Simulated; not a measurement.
Kick test of a cell of Ta₃TiGe₈

It was reached by relaxing an invented guess, and it needn't be the stable form of this composition.

Level of theory: DFT PBE, scalar-relativistic, plane waves, PAW. Cutoff 420 eV; k points 8×8×4 on the computed 12-atom cell (Γ-centred); Gaussian smearing, width 0.10 eV; no spin polarisation.

The cell below (12 atoms, space group C222 (No. 21)) is relaxed within its symmetry.

```
Ti Ta Ge
1.0
     2.52271   -4.44935    0.00000
     2.52271    4.44935    0.00000
     0.00000    0.00000    8.76971
Ti Ta Ge
1 3 8
Direct
  0.50000 0.50000 0.00000
  0.50000 0.00000 0.75096
  0.00000 0.50000 0.24904
  0.00000 0.00000 0.50000
  0.50000 0.00000 0.08503
  0.00000 0.50000 0.59065
  0.00000 0.00000 0.15880
  0.50000 0.50000 0.66079
  0.00000 0.00000 0.84120
  0.50000 0.50000 0.33921
  0.50000 0.00000 0.40935
  0.00000 0.50000 0.91497
```

For the test it was strained at random (σ = 1.5 % a component), the atoms were moved at random (σ = 0.15 Å), and all was relaxed again on a coarse 6×6×4 mesh (in the run’s order of axes) with 0.20 eV smearing, with no symmetry imposed.

Spin–orbit coupling, which can matter for Ta, is left out.

Problem. Is the structure stable against such a distortion?

Solution. It returns, within 1 meV/atom of the unmoved cell on that mesh and with the same symmetry when read at 0.1 Å. So it is stable against the distortions that fit this cell and that this random move excites. Modes that don't fit the cell aren't tested.

Wall time of the runs with 12 atoms in the input, where recorded: PBE single point, 23 s; PBE cell relaxation (2 runs), 3.4 to 6.6 min each. They ran on 4 threads of AMD EPYC (Zen 3). Launch command: `dft run input.yaml --threads 4 --pin off --max-ram 8192MiB --backend cpu --events-out ev --progress --plain --runs-dir out`. This isn't a like-for-like benchmark. The hosts were shared with other jobs. The program was a development build.
